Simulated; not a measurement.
Input

```yaml
crystal:
  lattice:
    - [3.6340223076, 0.0, 0.0]
    - [-1.8170111538, 3.1471556363, 0.0]
    - [0.0, 0.0, 12.4094756236]
  atoms:
    - { symbol: Nd, position: [1.0, 1.0, 0.0], spin: 3.946 }
    - { symbol: Nd, position: [1.0, 1.0, 0.5], spin: 3.946 }
    - { symbol: Nd, position: [0.3333333333, 0.6666666667, 0.75], spin: -3.856 }
    - { symbol: Nd, position: [0.6666666667, 0.3333333333, 0.25], spin: -3.856 }
hamiltonian:
  xc: r2scan
  pseudopotentials:
    kind: paw
    paw:
      Nd: "pseudopotentials/Nd.paw"
basis:
  ecutwfc: 500
  fft_grid_basis: typed
kpoints:
  mp_grid: { grid: [13, 13, 4], shift: [0, 0, 0] }
magnetization:
  spin_polarized: true
scf:
  occupations: { method: fermi_dirac, width: 0.05 }
output:
  stress: true
```

and its output:

```
band count auto-derived: 59 (N_el = 56.0; filled up to band 28; 43 by the electrons, moments and atoms)
Engine: dft, x86_64-unknown-linux-gnu
Pseudopotentials: kind: paw
Pseudopotential: Nd, paw, valence charge 14, recommended cutoff 500 eV (meta_gga) 
Functional definition: r2SCAN
  parameter k0 = 0.174
  parameter k1 = 0.065
  parameter a1 = 4.9479
  exchange = r2scan_x(k0 = k0, k1 = k1, a1 = a1)
  correlation = r2scan_c
Crystal: 4 atoms, lattice volume = 141.925 Å³
Basis set: ecut = 500 eV, 3657 PW (Γ), exchange–correlation on 108×108×384 points (64 copies of the dense FFT grid, shifted against one another)
Bands: 59, of which v1, the nominal top of the filled ones, is band 28 counted from 1 (27 counted from 0)
Symmetry: 24 space group operations
Space group: P63/mmc (ITA 194), of the structure as read, at distance tolerance 5.2e-5 Å
Magnetic group: BNS 194.263 (UNI 1493), of the structure as read, at distance tolerance 5.2e-5 Å
k-points: 63 of 676
Non-local potential: Nd, projectors of the file, l = 0: 3, l = 1: 2, l = 2: 2, l = 3: 3
PAW form: soft (Blöchl's): semilocal exchange-correlation on the pseudo side does not see the compensation charge
PAW frozen core: Nd, regenerated for the run's functional (the file was generated under x = pbe(κ = 0.804, μ = 0.2195149727645171), c = pbe(β = 0.06672455060314922))
PAW one-centre angular grid: Nd, 2702 points (default); XC on 224 Gauss nodes
Initial density: superposition of atomic densities (chi_scale 0.1, normalization cell)
Starting moments: Σ|m| = 15.604 μB on 4 of 4 sites
Initial wavefunctions: pseudopotential atomic-orbital guess
Functional: x = r2scan, c = r2scan; τ floored in thin density (d = 2e-4 eV/Å³)
iter 1 solved again at ethr=3.64e-4 eV; its pass at ethr=3.10e-3 eV (dr2=2.04e-1 eV) is discarded
SCF iter   1: F=—  HF=-29370.855455 eV  |F-HF|=—  |Δ(HF+E_count)|=         —  Δρ=5.09e-2 (↑5.09e-2 ↓5.09e-2)  dr2=2.29e-1  dr2_τ=8.95e-3  dr2_m=3.31e0  M=0.034 μB ∫|m|=14.922 μB  β_m=0.32  ethr=3.64e-4  ⟨swp⟩=3.1  Hψ=38217  notcnv=0
Mixer restart at iter 1: flushing history
eigensolver tolerance schedule calibrated: the retry pair's looser diagonalisation under-reported the residual by θ = 0.11 (0.12/decade); ethr = c·dr2/N_el runs at the constant in force after the calibration composes with the one it found (an armed cap, an earlier calibration), c = 7.2e-2
...
SCF iter  49: F=—  HF=-29380.820629 eV  |F-HF|=—  |Δ(HF+E_count)|=   7.47e-6  Δρ=4.51e-5 (↑4.51e-5 ↓2.10e-5)  dr2=4.33e-6  dr2_τ=1.14e-8  dr2_m=3.12e-7  M=0.135 μB ∫|m|=16.335 μB  β_m=1.00  ethr=2.27e-9  ⟨swp⟩=2.2  Hψ=8838  notcnv=0  defer=1341  κ⁻¹=1.2e-4(r=4)
SCF iter  50: F=—  HF=-29380.820641 eV  |F-HF|=—  |Δ(HF+E_count)|=   1.23e-5  Δρ=4.27e-5 (↑4.27e-5 ↓1.94e-5)  dr2=3.90e-6  dr2_τ=1.14e-8  dr2_m=2.76e-7  M=0.134 μB ∫|m|=16.335 μB  β_m=1.00  ethr=2.27e-9  ⟨swp⟩=2.0  Hψ=10833  notcnv=0  defer=1352  κ⁻¹=1.1e-4(r=5)
SCF iter  51: F=—  HF=-29380.820722 eV  |F-HF|=—  |Δ(HF+E_count)|=   8.09e-5  Δρ=1.14e-5 (↑1.14e-5 ↓7.12e-6)  dr2=4.62e-7  dr2_τ=2.92e-9  dr2_m=1.27e-8  M=0.126 μB ∫|m|=16.332 μB  β_m=1.00  ethr=2.27e-9  ⟨swp⟩=4.1  Hψ=16008  notcnv=0  defer=1611  κ⁻¹=4.0e-5(r=6)
SCF iter  52: F=—  HF=-29380.820727 eV  |F-HF|=—  |Δ(HF+E_count)|=   5.05e-6  Δρ=5.35e-6 (↑5.35e-6 ↓4.21e-6)  dr2=1.90e-7  dr2_τ=8.57e-10  dr2_m=7.41e-9  M=0.123 μB ∫|m|=16.331 μB  β_m=1.00  ethr=5.97e-10  ⟨swp⟩=4.1  Hψ=15577  notcnv=0  defer=1630  κ⁻¹=3.6e-5(r=7)
SCF iter  53: F=—  HF=-29380.820727 eV  |F-HF|=—  |Δ(HF+E_count)|=   7.87e-8  Δρ=2.30e-6 (↑2.30e-6 ↓2.19e-6)  dr2=4.18e-8  dr2_τ=2.79e-10  dr2_m=7.37e-10  M=0.123 μB ∫|m|=16.332 μB  β_m=1.00  ethr=2.46e-10  ⟨swp⟩=2.0  Hψ=10967  notcnv=0  defer=1628  κ⁻¹=3.0e-5(r=8)
SCF iter  54: F=—  HF=-29380.820727 eV  |F-HF|=—  |Δ(HF+E_count)|=   5.36e-9  Δρ=1.59e-6 (↑1.59e-6 ↓1.10e-6)  dr2=9.81e-9  dr2_τ=9.26e-11  dr2_m=7.14e-10  M=0.123 μB ∫|m|=16.332 μB  β_m=1.00  ethr=5.41e-11  ⟨swp⟩=2.6  Hψ=11822  notcnv=0  defer=1629  κ⁻¹=4.1e-5(r=8)
SCF iter  55: F=-29380.820727 eV  HF=-29380.820727 eV  |F-HF|=7.24e-9  |Δ(HF+E_count)|=   2.00e-8  Δρ=2.70e-6 (↑2.70e-6 ↓8.53e-7)  dr2=1.10e-8  dr2_τ=3.71e-11  dr2_m=2.26e-9  M=0.123 μB ∫|m|=16.332 μB  ethr=1.27e-11  ⟨swp⟩=2.5  Hψ=23044  notcnv=0
SCF 1 converged in 55 iterations: F = -29380.820727 eV  dr2 = 1.10e-8
Symmetry: 4 space group operations
k-points: 147 of 676 (time reversal used)
Initial density: read from a saved state, or passed on in memory by an earlier SCF of this step, an earlier step, the calling program or the single point that the run made first
Starting moments: Σ|m| = 15.604 μB on 4 of 4 sites; this step starts from the density that it was given
Initial wavefunctions: those read from a saved state, or passed on in memory by an earlier step or the calling program
iter 1 solved again at ethr=1.97e-11 eV; its pass at ethr=1.79e-6 eV (dr2=1.10e-8 eV) is discarded
SCF iter   1: F=—  HF=-29380.820727 eV  |F-HF|=—  |Δ(HF+E_count)|=         —  Δρ=2.70e-6 (↑2.70e-6 ↓8.54e-7)  dr2=1.10e-8  dr2_τ=3.71e-11  dr2_m=2.26e-9  M=0.123 μB ∫|m|=16.332 μB  ethr=1.97e-11  ⟨swp⟩=1.0  Hψ=78681  notcnv=0
spin=Collinear: Kerker preconditioning applied to the charge; magnetization (m = ρ↑ − ρ↓) channel mixes plain (no charge-response kernel on spin).
SCF iter   2: F=—  HF=-29380.822281 eV  |F-HF|=—  |Δ(HF+E_count)|=   1.55e-3  Δρ=4.02e-4 (↑2.12e-4 ↓4.02e-4)  dr2=1.13e-3  dr2_τ=2.87e-6  dr2_m=7.17e-5  M=0.098 μB ∫|m|=16.339 μB  ethr=1.79e-6  ⟨swp⟩=1.0  Hψ=58118  notcnv=0
SCF iter   3: F=—  HF=-29380.823151 eV  |F-HF|=—  |Δ(HF+E_count)|=   8.71e-4  Δρ=1.62e-4 (↑1.26e-4 ↓1.62e-4)  dr2=1.31e-4  dr2_τ=5.82e-7  dr2_m=1.10e-5  M=0.086 μB ∫|m|=16.333 μB  ethr=1.79e-6  ⟨swp⟩=1.1  Hψ=42880  notcnv=0
SCF iter   4: F=—  HF=-29380.823177 eV  |F-HF|=—  |Δ(HF+E_count)|=   2.56e-5  Δρ=7.01e-5 (↑2.49e-5 ↓7.01e-5)  dr2=8.87e-6  dr2_τ=1.97e-8  dr2_m=1.79e-6  M=0.076 μB ∫|m|=16.333 μB  ethr=3.26e-7  ⟨swp⟩=1.0  Hψ=37370  notcnv=0
SCF iter   5: F=—  HF=-29380.823182 eV  |F-HF|=—  |Δ(HF+E_count)|=   4.74e-6  Δρ=4.22e-5 (↑2.18e-5 ↓4.22e-5)  dr2=4.58e-6  dr2_τ=7.48e-9  dr2_m=7.09e-7  M=0.072 μB ∫|m|=16.334 μB  ethr=2.87e-8  ⟨swp⟩=1.0  Hψ=43895  notcnv=0
SCF iter   6: F=—  HF=-29380.823859 eV  |F-HF|=—  |Δ(HF+E_count)|=   6.77e-4  Δρ=9.70e-5 (↑9.70e-5 ↓8.42e-5)  dr2=1.24e-5  dr2_τ=6.72e-7  dr2_m=5.07e-6  M=0.068 μB ∫|m|=16.334 μB  ethr=1.34e-8  ⟨swp⟩=1.2  Hψ=60073  notcnv=0
SCF iter   7: F=—  HF=-29380.823982 eV  |F-HF|=—  |Δ(HF+E_count)|=   1.23e-4  Δρ=3.64e-5 (↑3.11e-5 ↓3.64e-5)  dr2=5.68e-6  dr2_τ=1.34e-8  dr2_m=7.83e-7  M=0.064 μB ∫|m|=16.337 μB  ethr=4.10e-8  ⟨swp⟩=1.0  Hψ=44365  notcnv=0
SCF iter   8: F=—  HF=-29380.823985 eV  |F-HF|=—  |Δ(HF+E_count)|=   2.86e-6  Δρ=1.46e-5 (↑1.14e-5 ↓1.46e-5)  dr2=7.29e-7  dr2_τ=8.40e-10  dr2_m=1.16e-7  M=0.065 μB ∫|m|=16.337 μB  ethr=1.49e-8  ⟨swp⟩=1.0  Hψ=38837  notcnv=0
```

The calculation hadn't finished when its time ran out.

The f occupation was not exhaustively searched.

Run time: the r2SCAN equation of state behind this (4 atoms in its input) was stopped at its time limit after 12 min of wall time on 4 threads (processor not recorded). The program was a development build.
